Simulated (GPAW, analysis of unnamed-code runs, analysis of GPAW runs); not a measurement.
# Ti on the Ga site in GaAs: charge-transition level against experiment (GPAW), part 2 of 4

Aim: the charge-transition level of the Ti on the Ga site in GaAs, to be set beside the measurement. Set-up: LDA, plane waves 500 eV, 32-site cell, LDA lattice, k: the single point 1/4 1/4 1/4 then 2x2x2 shifted, dielectric constants 10.9 and 12.9 (handbook). The model is a cell of 32 host atoms with 1 Ga taken out and 1 Ti put in. The level is the Fermi energy at which two charge states have equal formation energy, after a correction for the images of the charge. A local or semilocal functional is the cheapest first rung.

GPAW 26.7.0; LDA, plane waves 500 eV, 32-site cell, LDA lattice, k: the single point 1/4 1/4 1/4 then 2x2x2 shifted, dielectric constants 10.9 and 12.9 (handbook).

So far: The starting structure; Relaxation, charge +1.

## (2) Relaxation, charge +1 (continued)

Level of this step: GPAW plane-wave PAW DFT, LDA; relaxation of all atoms of a defect supercell (GPAW).

Step by step:

```
step  energy less that of the first step (eV)
   0                                   0.0000
   1                                  -0.1847
   2                                  -0.4122
   3                                  -0.4175
   4                                  -0.4290
   5                                  -0.4327
   6                                  -0.4354
   7                                  -0.4376
   8                                  -0.4398
   9                                  -0.4411
  10                                  -0.4419
  11                                  -0.4428
  12                                  -0.4438
  13                                  -0.4445
  14                                  -0.4449
  15                                  -0.4450
```

The atoms that moved most (Å):

```
atom      dx      dy      dz  length
 Ga1  -0.033  -0.056   0.026   0.070
Ga10  -0.043   0.020  -0.043   0.064
Ga12   0.058  -0.020   0.009   0.062
 Ga6   0.044   0.004  -0.043   0.062
As32   0.021   0.055   0.008   0.059
Ga11  -0.009   0.008  -0.058   0.059
Ga15  -0.029   0.002   0.048   0.056
As23   0.026  -0.002   0.050   0.056
```

Final coordinates:

```xyz
32
Lattice="-5.6310 5.6310 -5.6310 5.6310 5.6310 5.6310 5.6310 -5.6310 -5.6310" Properties=species:S:1:pos:R:3 pbc="T T T"
Ga   -0.0124   -0.0104    0.0236
Ga    5.6184   -2.8307   -2.7961
Ga    5.6398   -0.0151   -0.0120
Ga    5.6452    2.8315    2.8351
Ga    2.8170   -2.8154   -5.6357
Ga    2.8280   -0.0158   -2.8254
Ti    2.8173    2.8147    0.0047
Ga    2.8350    5.6414    2.8367
Ga    0.0147    0.0103   -5.6117
Ga   -0.0086    2.8331   -2.8229
Ga   -0.0086    5.6439   -0.0083
Ga    5.6417    2.7981   -2.8221
Ga   -2.8129    2.8114   -5.6210
Ga   -2.8318    5.6173   -2.7992
Ga    2.8150    2.8147   -5.6237
Ga    2.8019    5.6481   -2.8250
As    4.2158   -4.2151   -4.2248
As    4.2165   -1.4171   -1.3992
As    4.2217    1.4103    1.4120
As    4.2220    4.2179    4.2399
As    1.4161   -1.4164   -4.2260
As    1.4115    1.4092   -1.3998
As    1.4125    4.2193    1.4123
As    7.0440    1.4085   -1.4012
As   -1.4068    1.4133   -4.2183
As   -1.4108    4.2225   -1.4013
As    4.2189    1.4082   -4.2249
As    4.2200    4.2222   -1.4018
As   -4.2201    4.2131   -4.2214
As    1.4117    1.4111   -7.0267
As    1.4122    4.2223   -4.2263
As    1.4132    7.0463   -1.3972
```

Neighbours of Ti7 at the end:

```
atom  distance (Å)
As22         2.434
As19         2.434
As28         2.434
As23         2.435
Ga12         3.996
 Ga3         3.997
Ga10         3.998
 Ga1         3.999
 Ga9         3.999
Ga11         3.999
Ga14         3.999
 Ga4         4.001
 Ga8         4.001
 Ga2         4.002
 Ga6         4.003
Ga16         4.004
```

First to last step the energy falls by 0.445 eV; the largest move, 0.07 Å, is that of Ga1. Judged within 0.08 Å, the space group went from P1 to I-43m.

## (3) Single point, charge +1

The relaxed structure is kept, and the final numbers are taken at the final level and k-points.

This step: GPAW plane-wave PAW DFT, LDA; single point of a defect supercell.

Input file run.py:

```python
import numpy as np
from ase.io import read, write
from ase.parallel import parprint, world
from gpaw import GPAW, PW

atoms = read('POSCAR')
calc = GPAW(mode=PW(500),
            xc='LDA',
            kpts={'size': (2, 2, 2), 'gamma': False},
            charge=1,
            occupations={'name': 'fermi-dirac', 'width': 0.01},
            nbands=76,
            convergence={'density': 1e-05, 'bands': 73},
            maxiter=150,
            symmetry={'point_group': False},
            txt='gpaw.txt')
atoms.calc = calc
energy = atoms.get_potential_energy()
forces = atoms.get_forces()
parprint(f'Energy: {energy:.6f} eV, largest force {np.linalg.norm(forces, axis=1).max():.4f} eV/A')
calc.write('gs.gpw')
write('final.xyz', atoms)
for s in range(calc.get_number_of_spins()):
    parprint('Levels (eV), spin', s, calc.get_eigenvalues(kpt=0, spin=s)[-16:].round(3))
field = calc.get_electrostatic_potential()
if world.rank == 0:
    np.save('potential.npy', field)
field = calc.get_pseudo_density()
if world.rank == 0:
    np.save('density.npy', field)
```

Input file POSCAR:

```
Ga Ti Ga As
 1.0000000000000000
    -5.6309931829031061    5.6309931829031106   -5.6309931829031088
     5.6309931829031052    5.6309931829031061    5.6309931829030964
     5.6309931829031186   -5.6309931829031052   -5.6309931829031079
 Ga  Ti  Ga  As 
   6   1   9  16
Direct
 -0.0030233147949263 -0.0020252537393626 -0.0031935636247261
 -0.0030677314709686  0.2475328285305047  0.7471590691628066
 -0.0002765240428155  0.4994343322131473  0.5018447995248835
[... 2 atom lines left out ...]
  0.2494793013185166  0.2497106077608604  0.5019958581343278
  0.2495139088901597  0.5000843125773774  0.2497429865960103
[... 1 atom line left out ...]
  0.4991954951276961  0.0022156126982849  0.4995870654827612
  0.5022196854342487  0.2507987737026351  0.2498917587526778
  0.5018866704688435  0.5003836238969361 -0.0000243163142905
  0.4990368010978905  0.7494053487424737  0.7515339279487828
[... 6 atom lines left out ...]
 -0.0001522076074616  0.5000887958007061  0.2494784746437456
[... 2 atom lines left out ...]
  0.2494210442776457  0.2504589215774702  0.2496199150564987
  0.2492416469729097  0.5000664116500055  0.0000130190177144
[... 4 atom lines left out ...]
  0.4993767375776239  0.7496174045843503  0.4991773011791906
[... 3 atom lines left out ...]
  0.7497289612812940  0.7511500897998475  0.2495408410840146
```

Command:

```sh
> OMP_NUM_THREADS=1 mpirun -n 4 gpaw python run.py > stdout
```

Output:

```text
__  _  _
 | _ |_)|_||  |
 |__||  | ||/\| - 26.7.0

Input parameters:
  mode=PW(ecut=500.0),
  charge=1,
  convergence={'density': 1e-05, 'bands': 73},
  kpts=MonkhorstPack(size=(2, 2, 2), gamma=False),
  maxiter=150,
  nbands=76,
  occupations=Occupations(name='fermi-dirac', width=0.01),
  symmetry=Symmetry(point_group=False),
  xc=XC(name='LDA')

Diagonalizing LCAO Hamiltonian
Converting LCAO to pw mode

                                As
                              Ga

                                   Ga
                          As
                       Ga
                           ATi As
                   As           As
                Ga  Ga        Ga Ga
                        As            As
                     Ga            Ga
            As            As As
                           Ga
               GaAs         Ga AGa
                      As
                    Ga
                        As As
                         Ga

Atoms  # Å, Bohr magnetons
|    | symbol |         x |         y |         z |    initial magnetic moments |
|----|--------|-----------|-----------|-----------|-----------------------------|
|  0 |     Ga | -0.012363 | -0.010446 |  0.023603 | ( 0.0000,  0.0000,  0.0000) |
|  1 |     Ga |  5.618378 | -2.830666 | -2.796118 | ( 0.0000,  0.0000,  0.0000) |
|  2 |     Ga |  5.639753 | -0.015130 | -0.012016 | ( 0.0000,  0.0000,  0.0000) |
|  3 |     Ga |  5.645238 |  2.831466 |  2.835069 | ( 0.0000,  0.0000,  0.0000) |
|  4 |     Ga |  2.816994 | -2.815395 | -5.635738 | ( 0.0000,  0.0000,  0.0000) |
|  5 |     Ga |  2.828038 | -0.015800 | -2.825433 | ( 0.0000,  0.0000,  0.0000) |
|  6 |     Ti |  2.817261 |  2.814681 |  0.004659 | ( 0.0000,  0.0000,  0.0000) |
|  7 |     Ga |  2.834968 |  5.641363 |  2.836738 | ( 0.0000,  0.0000,  0.0000) |
|  8 |     Ga |  0.014681 |  0.010271 | -5.611662 | ( 0.0000,  0.0000,  0.0000) |
|  9 |     Ga | -0.008611 |  2.833103 | -2.822888 | ( 0.0000,  0.0000,  0.0000) |
| 10 |     Ga | -0.008601 |  5.643914 | -0.008327 | ( 0.0000,  0.0000,  0.0000) |
| 11 |     Ga |  5.641706 |  2.798087 | -2.822059 | ( 0.0000,  0.0000,  0.0000) |
| 12 |     Ga | -2.812861 |  2.811437 | -5.620990 | ( 0.0000,  0.0000,  0.0000) |
| 13 |     Ga | -2.831835 |  5.617322 | -2.799221 | ( 0.0000,  0.0000,  0.0000) |
| 14 |     Ga |  2.815025 |  2.814693 | -5.623739 | ( 0.0000,  0.0000,  0.0000) |
| 15 |     Ga |  2.801928 |  5.648121 | -2.825014 | ( 0.0000,  0.0000,  0.0000) |
| 16 |     As |  4.215766 | -4.215056 | -4.224844 | ( 0.0000,  0.0000,  0.0000) |
| 17 |     As |  4.216545 | -1.417090 | -1.399180 | ( 0.0000,  0.0000,  0.0000) |
| 18 |     As |  4.221665 |  1.410328 |  1.412042 | ( 0.0000,  0.0000,  0.0000) |
| 19 |     As |  4.221956 |  4.217888 |  4.239944 | ( 0.0000,  0.0000,  0.0000) |
| 20 |     As |  1.416061 | -1.416441 | -4.226022 | ( 0.0000,  0.0000,  0.0000) |
| 21 |     As |  1.411452 |  1.409213 | -1.399764 | ( 0.0000,  0.0000,  0.0000) |
| 22 |     As |  1.412466 |  4.219275 |  1.412319 | ( 0.0000,  0.0000,  0.0000) |
| 23 |     As |  7.043992 |  1.408487 | -1.401238 | ( 0.0000,  0.0000,  0.0000) |
| 24 |     As | -1.406838 |  1.413345 | -4.218283 | ( 0.0000,  0.0000,  0.0000) |
| 25 |     As | -1.410759 |  4.222547 | -1.401302 | ( 0.0000,  0.0000,  0.0000) |
| 26 |     As |  4.218850 |  1.408245 | -4.224924 | ( 0.0000,  0.0000,  0.0000) |
| 27 |     As |  4.219967 |  4.222214 | -1.401760 | ( 0.0000,  0.0000,  0.0000) |
| 28 |     As | -4.220138 |  4.213147 | -4.221394 | ( 0.0000,  0.0000,  0.0000) |
| 29 |     As |  1.411726 |  1.411118 | -7.026713 | ( 0.0000,  0.0000,  0.0000) |
| 30 |     As |  1.412164 |  4.222330 | -4.226298 | ( 0.0000,  0.0000,  0.0000) |
| 31 |     As |  1.413165 |  7.046277 | -1.397160 | ( 0.0000,  0.0000,  0.0000) |

Unit cell  # Å
| periodic |         x |         y |         z |  lengths |     angles |
|----------|-----------|-----------|-----------|----------|------------|
|      yes | -5.630993 |  5.630993 | -5.630993 | 9.753166 | 109.471221 |
|      yes |  5.630993 |  5.630993 |  5.630993 | 9.753166 | 109.471221 |
|      yes |  5.630993 | -5.630993 | -5.630993 | 9.753166 | 109.471221 |

Number of symmetries: 1
Symmetry operations  # r_c * U_cc + t_c -> r_c
|   | kind |            matrix            |
|---|------|------------------------------|
| 0 |  E   |  1, 0, 0,  0, 1, 0,  0, 0, 1 |

BZ-sampling:
  Number of BZ points: 8
  Number of IBZ points: 4

  Monkhorst-Pack size: [2, 2, 2]
  Monkhorst-Pack shift: [0, 0, 0]

K-points  # in reciprocal-cell coordinates
|   |                                coordinates |     weight |
|---|--------------------------------------------|------------|
| 0 | (  0.25000000,  -0.25000000,  -0.25000000) | 0.25000000 |
| 1 | (  0.25000000,  -0.25000000,   0.25000000) | 0.25000000 |
| 2 | (  0.25000000,   0.25000000,  -0.25000000) | 0.25000000 |
| 3 | (  0.25000000,   0.25000000,   0.25000000) | 0.25000000 |

Plane wave coefficients: 18145
Cutoff: 500.0 eV

Spin-components: 1 (collinear spins)
Bands:           76
Projectors:      161
Spin-degeneracy: 2
Datatype:        complex128

Density:
  Valence electrons: 137.0
  Components: 1
  Grid points: [54 54 54]
  Charge: 1.0  # |e|

Potential:
  Grid points: [54 54 54]

species:
  Ga:
    name:    Gallium
    Z:       31.0
    valence: 3
    core:    28
    charge:  0.0  # [|e|]
    compensation charges:
      type: gauss
      rc: 0.37  # [Å]
      lmax: 2
    cutoffs:
      filter: 2.06  # [Å]
      core: 4.17  # [Å]
    projectors
    | kind |    occ | energy [eV] | rcut [Å] |
    |------|--------|-------------|----------|
    |   4s |  2.000 |      -9.167 |    1.164 |
    |   4p |  1.000 |      -2.734 |    1.164 |
    |    s |        |      18.045 |    1.164 |
    |    p |        |      24.478 |    1.164 |
    |    d |        |       0.000 |    1.164 |

    Using partial waves for Ga as LCAO basis

  Ti:
    name:    Titanium
    Z:       22.0
    valence: 12
    core:    10
    charge:  0.0  # [|e|]
    compensation charges:
      type: gauss
      rc: 0.38  # [Å]
      lmax: 2
    cutoffs:
      filter: 2.23  # [Å]
      core: 1.02  # [Å]
    projectors
    | kind |    occ | energy [eV] | rcut [Å] |
    |------|--------|-------------|----------|
    |   3s |  2.000 |     -62.257 |    1.270 |
    |   4s |  2.000 |      -4.593 |    1.270 |
    |   3p |  6.000 |     -38.791 |    1.058 |
    |   4p |  0.000 |      -1.536 |    1.058 |
    |   3d |  2.000 |      -4.463 |    1.058 |
    |    d |        |      22.748 |    1.058 |

    Using partial waves for Ti as LCAO basis

  As:
    name:    Arsenic
    Z:       33.0
    valence: 5
    core:    28
    charge:  0.0  # [|e|]
    compensation charges:
      type: gauss
      rc: 0.33  # [Å]
      lmax: 2
    cutoffs:
      filter: 1.87  # [Å]
      core: 2.96  # [Å]
    projectors
    | kind |    occ | energy [eV] | rcut [Å] |
    |------|--------|-------------|----------|
    |   4s |  2.000 |     -14.691 |    1.058 |
    |   4p |  3.000 |      -5.342 |    1.058 |
    |    s |        |      12.520 |    1.058 |
    |    p |        |      21.869 |    1.058 |
    |    d |        |       0.000 |    1.058 |

    Using partial waves for As as LCAO basis

Reference energy: -1798013.315784  # eV

eigensolver:
  PPCG
  Converge bands: 73
  niter=2

density mixing:
  MSR1-Mixer
  Pratt-step length: 0.05
  Maximum mixing coefficient: 0.75
  Old densities: 10
  SVD Regularization: 0.005
  Good broyden scale: 1.0
  Trust region scale: 1.0
  Backstep threshold: 4.0
  History deletion threshold: 6.0
  Fourier metric: weight=20.0, sigma=0.015

occupation numbers:
  Fermi-Dirac:
    width: 0.0100  # eV

poisson solver:
  ecut: 4000.0  # eV
  uniform background charge: 1.0  # electrons

xc functional:
  name: None

convergence criteria:
- Maximum integral of absolute [dens]ity change: 1e-05 electrons / valence electron
- Maximum [total energy] change in last 3 cyles: 0.0005 eV / valence electron
- Maximum integral of absolute [eigenst]ate change: 4e-08 eV^2 / valence electron
maximum number of iterations: 150

SCF iterations
|iter     | |      energy | eigst |  dens |
|---------|-|-------------|-------|-------|
|iter:   1| | -164.715957 | -0.16 |       |
|iter:   2| | -164.303291 | -1.40 | -0.91 |
|iter:   3| | -163.218272 | -0.41 | -0.95 |
|iter:   4| | -174.984676 | +0.55 | -1.42 |
|iter:   5| | -162.104174 | -0.07 | -1.06 |
|iter:   6| | -162.059388 | -1.53 | -1.85 |
|iter:   7| | -162.068637c| -1.71 | -2.15 |
|iter:   8| | -162.046349c| -2.53 | -2.29 |
|iter:   9| | -162.047563c| -3.14 | -2.90 |
|iter:  10| | -162.046226c| -3.48 | -3.02 |
|iter:  11| | -162.046067c| -3.82 | -3.37 |
|iter:  12| | -162.046022c| -4.12 | -3.62 |
|iter:  13| | -162.045966c| -4.30 | -3.79 |
|iter:  14| | -162.045961c| -4.58 | -4.21 |
|iter:  15| | -162.045961c| -4.88 | -4.65 |
|iter:  16| | -162.045961c| -5.23 | -5.18c|
|iter:  17| | -162.045961c| -5.52 | -5.53c|
|iter:  18| | -162.045961c| -5.84 | -6.02c|
|iter:  19| | -162.045961c| -6.11 | -6.40c|
|iter:  20| | -162.045961c| -6.41 | -6.84c|
|iter:  21| | -162.045961c| -6.66 | -7.11c|
|iter:  22| | -162.045961c| -6.95 | -7.50c|
|iter:  23| | -162.045961c| -7.20 | -7.90c|
|iter:  24| | -162.045961c| -7.42c| -8.30c|

Converged in 24 steps
Energy contributions relative to reference atoms: (reference = -1798013.315784)

Energy contributions:
  Kinetic:         407.329643
  Coulomb:        -375.967632
  Zero:              0.267591
  External:          0.000000
  Xc:             -193.675563
  Entropy:          -0.000000
  Spinorbit:         0.000000
  ----------------------------
  Free energy:    -162.045961
  Extrapolated:   -162.045961

dipole moment: (-34.443085, 40.130252, -152.941228)  # |e|*Ang

Fermi level: 4.416
Eigenvalues  # (at kpt = [0.250, -0.250, -0.250])
| band index |      eig [eV] | occ [0-2] |
|------------|---------------|-----------|
|          0 |       -52.119 |     2.000 |
|        ... |               |           |
|         60 |         3.392 |     2.000 |
|         61 |         3.392 |     2.000 |
|         62 |         3.517 |     2.000 |
|         63 |         3.566 |     2.000 |
|         64 |         3.566 |     2.000 |
|         65 |         3.604 |     2.000 |
|         66 |         4.005 |     2.000 |
|         67 |         4.005 |     2.000 |
|         68 |         5.155 |     0.000 |
|         69 |         5.345 |     0.000 |
|         70 |         5.680 |     0.000 |
|         71 |         6.008 |     0.000 |
|         72 |         6.009 |     0.000 |
|         73 |         6.414 |     0.000 |
|         74 |         6.930 |     0.000 |
|         75 |         6.932 |     0.000 |

Gap: 1.056 eV
Transition (v -> c):
  (s=0, k=3, n=67, [0.25, 0.25, 0.25]) -> (s=0, k=0, n=68, [0.25, -0.25, -0.25])
Direct/indirect transitions are different
Direct gap: 1.066 eV
Transition at: (s=0, k=3, n=67, [0.25, 0.25, 0.25])

Forces  # eV/Ang
|        x |        y |        z |
|----------|----------|----------|
| -0.00164 | -0.02577 |  0.02262 |  # Ga   0
| -0.01309 | -0.02826 |  0.00272 |  # Ga   1
|  0.02315 |  0.00211 | -0.02280 |  # Ga   2
|  0.01182 |  0.02198 |  0.00794 |  # Ga   3
| -0.00282 | -0.00228 |  0.01725 |  # Ga   4
|  0.03061 | -0.01389 | -0.00654 |  # Ga   5
| -0.00163 |  0.00502 |  0.00485 |  # Ti   6
|  0.02129 |  0.01215 | -0.00104 |  # Ga   7
|  0.00260 |  0.02102 |  0.03654 |  # Ga   8
| -0.01174 |  0.02110 | -0.01159 |  # Ga   9
[...]
|  0.05180 |  0.05349 | -0.05533 |  # As  27
| -0.02174 |  0.07912 |  0.02316 |  # As  28
| -0.01445 | -0.02174 | -0.06787 |  # As  29
| -0.01340 |  0.01829 |  0.07311 |  # As  30
| -0.01479 | -0.06885 | -0.02512 |  # As  31

# Writing to gs.gpw (mode='')
```

[end of part 2 of 4]

[Logs are printed without paths, hosts, clocks, repeated set-up lines and the standing remarks that a program may print on its own settings, such as how far it seeks lower states.]

[Hosts, paths, dates, database ids (printed as entryN), source tags and the programs' standing remarks are cut or masked in the printed files.]

[For some hosts the program warned that the k-mesh of the response run may be too coarse for force constants and the static dielectric constant; such warnings are not shown here.]
